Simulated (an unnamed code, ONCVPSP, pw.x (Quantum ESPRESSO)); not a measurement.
# Equation-of-state test of one ONCV potential (magnesium (Mg))

Mg (Z = 12), optimised norm-conserving Vanderbilt (ONCV), made with ONCVPSP 4.0.1 (LDA (Perdew-Wang 92), scalar-relativistic). Core [Ne], reference 3s2. Waves: 3s: rc 2.25 bohr, ncon 3, nbas 7, qcut 2.7 1/bohr, 2 projectors, debl 2 Ha; p scattering state at 0.46 Ha: rc 2.35 bohr, ncon 4, nbas 7, qcut 3.5 1/bohr, 2 projectors, debl 1 Ha; d scattering state at 0.05 Ha: rc 2.25 bohr, ncon 5, nbas 10, qcut 4.9 1/bohr, 2 projectors, debl 2.9 Ha. Local part: polynomial inside 1.85 bohr (lpopt 4, dvloc0 4 Ha). Core correction: none.

In the p channel the program set the typed energies aside and used 0.050, 1.050 Ha.

Atomic tests: cutoffs needed: 3.4 Ha and 15 Ha (the cutoffs (Ha) at which the residual kinetic energy of the hardest occupied pseudo-wave falls to 1 and 0.1 mHa per electron) The cutoffs count occupied waves only; projector 2 of the d channel, the hardest unoccupied one, needs 34 Ha at the loose tolerance.; ghost test: no bound ghost flagged; no localised positive-energy state flagged; configuration tests: 1 of 4 tests not solved or not reliable.

Crystal test: diamond Mg in pw.x 7.5, no spin, 8³ k-points, Fermi–Dirac smearing 0.01 Ry, cutoffs 35/140 Ry. The reference is all-electron LAPW (unnamed code) with the same functional, mesh and smearing; V0 and B0 come from Birch–Murnaghan fits to the pressures at five volumes. Errors are pseudo minus all-electron; Δ is the rms difference of the E(V) curves that follow from these fits, minima aligned, over ±6 % about the mean V0. Mesh and smearing are coarse, so the numbers serve the comparison and aren't converged zero-temperature values; the lattice is a test structure that the element need not adopt.

All-electron: a0 = 6.700 Å (V0 = 37.60 Å³/atom), B0 = 12.5 GPa.

**Question.** How far does the potential miss the all-electron equation of state?

**Answer.** mean pressure error (GPa): -0.07; a0 (Å): 6.688; a0 error (%): -0.19; B0 error (%): -1.6; Δ (meV/atom): 0.6. Atomic configuration tests: 1 of 4 tests not solved or not reliable.

| V (Å³/atom) | P all-electron (GPa) | P pseudo (GPa) |
| --- | --- | --- |
| 35.736 | 0.70 | 0.61 |
| 36.677 | 0.33 | 0.25 |
| 37.617 | -0.01 | -0.07 |
| 38.557 | -0.30 | -0.35 |
| 39.498 | -0.55 | -0.60 |

**Question.** At the middle volume, how do free energy and pressure move when the wave cutoff is lowered (ecutrho kept at four times it)?

**Answer.**

| cutoff (Ry) | shift of F (meV/atom) | shift of P (GPa) |
| --- | --- | --- |
| 16 | +4.4 | -0.03 |
| 21 | +3.1 | +0.00 |
| 28 | +1.0 | -0.02 |

The run at the middle volume (29 k-points, 7 iterations) took about 4.6 s on one core of a shared host (Intel(R) Xeon(R) 6975P-C, 192 threads, 1512 GiB, load 93).
